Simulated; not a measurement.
The calculation used DFT PBE, scalar-relativistic, plane waves, PAW. Cutoff 420 eV, Γ-centred meshes of about 0.25 Å⁻¹ or finer for metals and 0.3 Å⁻¹ for insulators (2π included), Gaussian smearing. No spin polarisation.

All energies are static (0 K, no zero-point motion).

Compare these two cells of Be2Se3, each relaxed at this level.

A.

```cif
data_structure
_symmetry_space_group_name_H-M 'Imm2'
_symmetry_Int_Tables_number 44
_cell_length_a 3.5940
_cell_length_b 8.8802
_cell_length_c 6.0060
_cell_angle_alpha 90.000
_cell_angle_beta 90.000
_cell_angle_gamma 90.000
_cell_volume 191.68
loop_
_atom_site_label
_atom_site_type_symbol
_atom_site_symmetry_multiplicity
_atom_site_Wyckoff_symbol
_atom_site_fract_x
_atom_site_fract_y
_atom_site_fract_z
_atom_site_occupancy
Be1 Be 4 d 0.50000 0.32850 0.23291 1
Se1 Se 4 d 0.00000 0.66043 0.01567 1
Se2 Se 2 a 0.50000 0.50000 0.50285 1
```

B.

```cif
data_structure
_symmetry_space_group_name_H-M 'P-4m2'
_symmetry_Int_Tables_number 115
_cell_length_a 3.7826
_cell_length_b 3.7826
_cell_length_c 7.1876
_cell_angle_alpha 90.000
_cell_angle_beta 90.000
_cell_angle_gamma 90.000
_cell_volume 102.84
loop_
_atom_site_label
_atom_site_type_symbol
_atom_site_symmetry_multiplicity
_atom_site_Wyckoff_symbol
_atom_site_fract_x
_atom_site_fract_y
_atom_site_fract_z
_atom_site_occupancy
Be1 Be 2 g 0.00000 0.50000 0.18143 1
Se1 Se 1 a 0.00000 0.00000 0.00000 1
Se2 Se 2 f 0.50000 0.50000 0.66425 1
```

Question: Which would you expect to be lower, and how large is the difference?

Answer: A is lower, by 15 meV/atom. A has space group Imm2 (No. 44), 19.2 Å³/atom and no gap on its mesh; B has space group P-4m2 (No. 115), 20.6 Å³/atom and no gap. Counting Se atoms around Be (those within 1.25 times the shortest such distance or 1.15 times the sum of covalent radii), A and B both have Be 4. B holds Se–Se pairs (shortest 2.36 Å); in A the shortest Se–Se distance is 2.85 Å, near bonding range too. The denser one is the lower, and pressure would at first widen the difference. Both come from trial cells of a structure search, whose lowest cell (P1, 20.9 Å³/atom) lies 30 meV/atom below the lower of the two.

The k mesh leaves some 4 meV/atom of noise in the energy of each metallic cell. Cells relaxed within their symmetry can be saddle points. Some types were kept out of the candidates beforehand, so the set may lack a known form.

Since Be is four-coordinate in both cells, the preference for A probably originates in the selenium sublattice. B contains true diselenide pairs, and with one isolated selenide per formula unit its electron count balances for divalent Be. The 2.85 Å contact in A is longer than a single bond but near bonding range, far inside the van der Waals distance, so partial Se–Se bonding is likely there. Without full pairing the Se p shell is short of electrons, which accounts for the missing gap.

That B loses despite its balanced count suggests a strained dimer. Symmetry holds each paired Se in one plane with its partner and two Be atoms, where a pyramidal arrangement would be usual. The lone pair is then left as a high-lying p orbital, and its overlap with the empty Se–Se σ* band probably closes the gap that the count would allow, though PBE's tendency to underestimate gaps may contribute. The ordering therefore does not show that selenium pairing is unfavourable in general. Nor does it show that either cell would survive decomposition into BeSe, the familiar tetrahedral compound, and elemental selenium.

Cost: 3 of the runs behind this (PBE cell relaxation; inputs of 5 to 10 atoms) took 45 s to 13 min of wall time each, on one thread of Intel Xeon Platinum 8488C (Sapphire Rapids). Launch command: `dft run input.yaml --threads 1 --pin off --max-ram 2560MiB --backend cpu --events-out ev --progress --plain --runs-dir out`. The hosts were shared, so the times are rough. The program was a development build.
